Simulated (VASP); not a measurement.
# LiO: single point with PBE

Crystal: LiO.

```
Li O
1.0
     0.00000    2.63575    2.63575
     2.63575    0.00000    2.63575
     2.63575    2.63575    0.00000
Li O
2 2
Direct
  0.50000 0.50000 0.50000
  0.75000 0.75000 0.75000
  0.00000 0.00000 0.00000
  0.25000 0.25000 0.25000
```

The cell was built by a generator and needn't be a form met in nature.

The cell isn't the ideal one: species swapped into the LiIn type (Fd-3m, No. 227).

```yaml
Program: VASP 6.6.1
Task: single point
Functional: PBE
Potentials_or_basis: VASP PAW PBE potentials, release 64 (Li_sv, O)
Cutoff: 520 eV
k_mesh: 16 × 16 × 16
Occupations: gaussian, width 0.1 eV
Spin: collinear spin, typed start
Starting_moments: "[0.0, 0.0, 1.08, 1.08] μB"
```

```json
{"Band gap on the k mesh": "none (metal or under the smearing width)", "Net moment": "2.00 μB per cell", "Site moments": "Li -0.01; O +0.88 μB", "Valence electrons inside the program's atomic spheres": "Li 2.06; O 4.79"}
```

Levels at points of the mesh, in eV from the Fermi level:
Spin up:
| k point | band 6 | band 7 | band 8 | band 9 | band 10 | band 11 | band 12 | band 13 | band 14 | band 15 |
| --- | --- | --- | --- | --- | --- | --- | --- | --- | --- | --- |
| (0.00, 0.00, 0.00) | -3.34 | -3.34 | -1.92 | -1.92 | -1.92 | 4.65 | 9.16 | 9.16 | 9.16 | 13.42 |
| (0.50, 0.00, 0.00) | -4.01 | -4.01 | -1.28 | -1.28 | -0.99 | 6.42 | 7.95 | 7.95 | 8.09 | 14.60 |
| (0.50, 0.50, 0.00) | -4.95 | -3.01 | -3.01 | -0.40 | -0.40 | 7.33 | 7.33 | 9.08 | 9.08 | 14.25 |
Spin down:
```
           k point  band 4  band 5  band 6  band 7  band 8  band 9  band 10  band 11  band 12  band 13
(0.00, 0.00, 0.00)  -13.94   -1.87   -1.87   -1.87   -0.42   -0.42    -0.42     4.86     9.06     9.06
(0.50, 0.00, 0.00)  -14.98   -3.62   -2.64   -2.64    0.29    0.29     0.68     6.65     8.05     8.05
(0.50, 0.50, 0.00)  -15.89   -3.77   -3.77   -1.69   -1.69    1.39     1.39     7.72     7.72     9.39
```

Wall time 3 min on 1 thread of Intel(R) Xeon(R) Platinum 8488C (Sapphire Rapids) (shared host), peak memory 0.26 GiB.
